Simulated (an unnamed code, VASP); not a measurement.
**One calculation of BeSe, two programs**

```
Be Se
1.0
     3.57864    0.00000    0.00000
    -1.78932    3.09919    0.00000
     0.00000    0.00000    7.22827
Be Se
2 2
Direct
  0.33333 0.66667 0.25000
  0.66667 0.33333 0.75000
  0.66667 0.33333 0.25000
  0.33333 0.66667 0.75000
```

Change from the starting cell: hydrostatic strain -2.4%.

Alike in both runs: task single point; functional HSE06; k mesh 6 × 6 × 2; no spin polarisation.

|  | VASP | unnamed code |
| --- | --- | --- |
| version | VASP 6.6.1 | unnamed code |
| potentials or method | VASP PAW PBE potentials, release 64 (Be, Se) | plane waves, PAW |
| plane-wave cutoff (eV) | 520 | 420 |
| occupations | gaussian, width 0.01 eV | fixed |
| valence electrons in the cell | 16 | 36 |

|  | VASP | unnamed code | unnamed code less VASP |
| --- | --- | --- | --- |
| gap on the k mesh at the Fermi level (eV) | 4.58 | 4.57 | -0.011 |
| pressure (GPa) | 4.8 | 4.9 | +0.10 |
| largest component of the traceless stress (GPa) | 3.94 | 4.02 | +0.084 |

The two sets of potentials don't hold the same shells in valence. The unnamed code warned: «stress_exchange_threshold_loose».

Caveats: the k mesh is coarse (spacing up to 0.43 Å⁻¹), so the values aren't converged, least of all with exact exchange; the PAW data sets were made with another functional, which shifts forces and pressure a little (VASP); this functional lacks dispersion, which binds the layers, so the pressure and a relaxed spacing across them are unreliable. A k mesh can miss the band edges.

How long it took:

- unnamed code: 33 s of wall time on 4 threads of an Intel Xeon Platinum 8375C (Ice Lake), started by `dft run input.yaml --threads 4 --pin off --max-ram 3686MiB --backend cpu --events-out ev --progress --plain --runs-dir out`.

Each run was timed once on a shared host, so it is rough. A run may also have computed things that aren't shown. The unnamed code was a development build. These times show the scale of the cost.
